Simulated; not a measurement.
**Mn2Sb: from a trial structure to a relaxed crystal**

All numbers below come from DFT PBE, scalar-relativistic, plane waves, PAW. Cutoff 420 eV, Γ-centred k mesh, Gaussian smearing, collinear spin, first started from parallel moments.

Mn2Sb was placed on the AlB2 structure type (P6/mmm, No. 191), with Sb in place of Al, Mn in place of B, at a guessed volume.

```
CELL_PARAMETERS angstrom
3.69703 0.00000 0.00000
-1.84852 3.20172 0.00000
0.00000 0.00000 3.99181
ATOMIC_POSITIONS crystal
Mn 0.33333 0.66667 0.50000
Mn 0.66667 0.33333 0.50000
Sb 0.00000 0.00000 0.00000
```

Steps on the 12×12×12 mesh (3 atoms). 8 of 11 steps are shown, and the free energy counts from the last. Trial steps that were taken back and renewals of the plane-wave basis can be among the rows.

| step | ΔF (meV/atom) | V (Å³/atom) | P (GPa) |
| --- | --- | --- | --- |
| 1 | 59.7 | 15.75 | 2.55 |
| 2 | 24.5 | 15.41 | 3.37 |
| 3 | 6.8 | 15.76 | -1.91 |
| 4 | 3.5 | 15.40 | -0.25 |
| 5 | 2.8 | 15.30 | -0.54 |
| 6 | 0.5 | 15.01 | 0.93 |
| 7 | 0.2 | 15.05 | 0.14 |
| 11 | 0.0 | 15.07 | -0.01 |

A final relaxation ran on a 12×12×12 mesh. The relaxed crystal, P6/mmm (No. 191):

Space group P6/mmm (No. 191). a = 3.909 Å, b = 3.909 Å, c = 3.416 Å, α = 90.00°, β = 90.00°, γ = 120.00°
```csv
atom,site,symmetry,x,y,z
Mn,2d,-6m2,0.3333,0.6667,0.5000
Sb,1a,6/mmm,0.0000,0.0000,0.0000
```

- Volume per atom: 15.07 Å³
- Density: 8.51 g/cm³
- Energy over the elements: 0.51 eV/atom
- Gap on the 12×12×12 mesh: 0 eV (a metal)
- Net moment per atom: 0.00 μB
- Largest site moment: 0.00 μB

Energies over the elements count from the elements' standard structures at the same level, with no empirical corrections.

The final run used a 12×12×12 mesh on its 3-atom cell and 0.10 eV smearing. The k mesh leaves about 4 meV/atom of noise in metals. Spin–orbit coupling is left out.

A structure relaxed within its symmetry needn't be a true minimum.

Cost: 2 runs of about 9.1 core-minutes in all, on Intel Xeon Platinum 8488C (Sapphire Rapids) (shared hosts).